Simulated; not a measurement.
Relaxing BaGe3

All numbers below come from an electronic-structure code, DFT PBE, scalar-relativistic, plane waves, PAW. Cutoff 420 eV, Γ-centred k mesh, Gaussian smearing, no spin polarisation in the final step.

BaGe3 was placed on the TiAl3 (D0_22) structure type (I4/mmm, No. 139), with Ba in place of Ti, Ge in place of Al, at a guessed volume.

```xyz
4
Lattice="-2.2715 2.2715 5.0739 2.2715 -2.2715 5.0739 2.2715 2.2715 -5.0739" Properties=species:S:1:pos:R:3 pbc="T T T"
Ba    0.0000    0.0000    0.0000
Ge    0.0000    0.0000    5.0739
Ge    2.2715    0.0000    2.5369
Ge    0.0000    2.2715    2.5369
```

Steps on the 14×14×14 mesh (4 atoms). 5 of 6 steps are shown, and the free energy counts from the last. Trial steps that were taken back and renewals of the plane-wave basis can be among the rows.

```csv
step,ΔF (meV/atom),V (Å³/atom),P (GPa)
1,36.0,26.18,-1.35
2,8.4,25.37,-0.33
3,0.3,25.07,0.12
4,-0.1,25.17,-0.06
6,0.0,25.14,0.00
```

A final relaxation ran on a 14×14×14 mesh. The relaxed crystal, I4/mmm (No. 139):

```cif
data_structure
_symmetry_space_group_name_H-M 'I4/mmm'
_symmetry_Int_Tables_number 139
_cell_length_a 4.6640
_cell_length_b 4.6640
_cell_length_c 9.2445
_cell_angle_alpha 90.000
_cell_angle_beta 90.000
_cell_angle_gamma 90.000
_cell_volume 201.10
loop_
_atom_site_label
_atom_site_type_symbol
_atom_site_symmetry_multiplicity
_atom_site_Wyckoff_symbol
_atom_site_fract_x
_atom_site_fract_y
_atom_site_fract_z
_atom_site_occupancy
Ba1 Ba 2 a 0.00000 0.00000 0.00000 1
Ge1 Ge 2 b 0.50000 0.50000 0.00000 1
Ge2 Ge 4 d 0.50000 0.00000 0.25000 1
```

| Property | Result |
| --- | --- |
| Volume per atom | 25.14 Å³ |
| Density | 5.87 g/cm³ |
| Energy over the elements | -0.01 eV/atom |
| Gap on the 14×14×14 mesh | 0 eV (a metal) |

Energies over the elements count from the elements' standard structures at the same level, with no empirical corrections.

The final run used a 14×14×14 mesh on its 4-atom cell and 0.10 eV smearing. The k mesh leaves about 4 meV/atom of noise in metals.

Symmetry constrained the relaxation, so the result can be a saddle point.

Cost: 2 runs of about 5.5 core-minutes in all, on Arm Neoverse V1 (shared hosts).